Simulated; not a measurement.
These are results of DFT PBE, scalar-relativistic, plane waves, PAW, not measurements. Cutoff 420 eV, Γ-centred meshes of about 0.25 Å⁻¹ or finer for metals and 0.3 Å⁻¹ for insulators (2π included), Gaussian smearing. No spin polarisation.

All energies are static (0 K, no zero-point motion).

Two relaxed structures of Ge4Bi2O:

A.

```
Ge Bi O
1.0
    -3.05457    3.05457    4.71319
     3.05457   -3.05457    4.71319
     3.05457    3.05457   -4.71319
Ge Bi O
4 2 1
Direct
  0.21478 0.69738 0.00000
  0.30262 0.30262 0.51740
  0.69738 0.21478 0.00000
  0.78522 0.78522 0.48260
  0.75000 0.25000 0.50000
  0.25000 0.75000 0.50000
  0.50000 0.50000 0.00000
```

B.

```
Ge Bi O
1.0
    -2.27801    2.27801    7.70033
     2.27801   -2.27801    7.70033
     2.27801    2.27801   -7.70033
Ge Bi O
4 2 1
Cartesian
  0.0000 2.2780 0.0000
  2.2780 0.0000 0.0000
  0.0000 0.0000 2.3258
  0.0000 0.0000 13.0748
  0.0000 0.0000 5.4574
  0.0000 0.0000 9.9433
  0.0000 0.0000 0.0000
```

Problem. Which would you expect to be lower, and how large is the difference?

Solution. A is lower, by 15 meV/atom. A has space group I-42m (No. 121), 25.1 Å³/atom and no gap on its mesh; B has space group I4/mmm (No. 139), 22.8 Å³/atom and no gap. Counting Bi or Ge atoms around O (for each partner element, those within 1.25 times its shortest distance or 1.15 times the sum of covalent radii, where it is the nearest in units of that sum or under 1.3; the shortest distance is added where it is long for a bond), A has O 4 and B has O 6 from 2.3 Å. The lower one is the more open, so pressure narrows the difference. Both come from trial cells of a structure search, whose lowest cell (P3m1, 28.5 Å³/atom) lies 217 meV/atom below the lower of the two.

The k mesh leaves some 4 meV/atom of noise in the energy of each metallic cell. These runs have no spin–orbit coupling, which can matter for Bi. Cells relaxed within their symmetry can be saddle points. Some candidate types were left out of the draw beforehand, so a known form may be missing.

Cost: 3 of the runs behind this (PBE cell relaxation; inputs of 7 atoms) needed 4.8 to 14 min of wall time each, on one thread of Arm Neoverse V2. Launch command: `dft run input.yaml --threads 1 --pin off --max-ram 2560MiB --backend cpu --events-out ev --progress --plain --runs-dir out`. The hosts were shared, so the times are rough. The program was a development build.
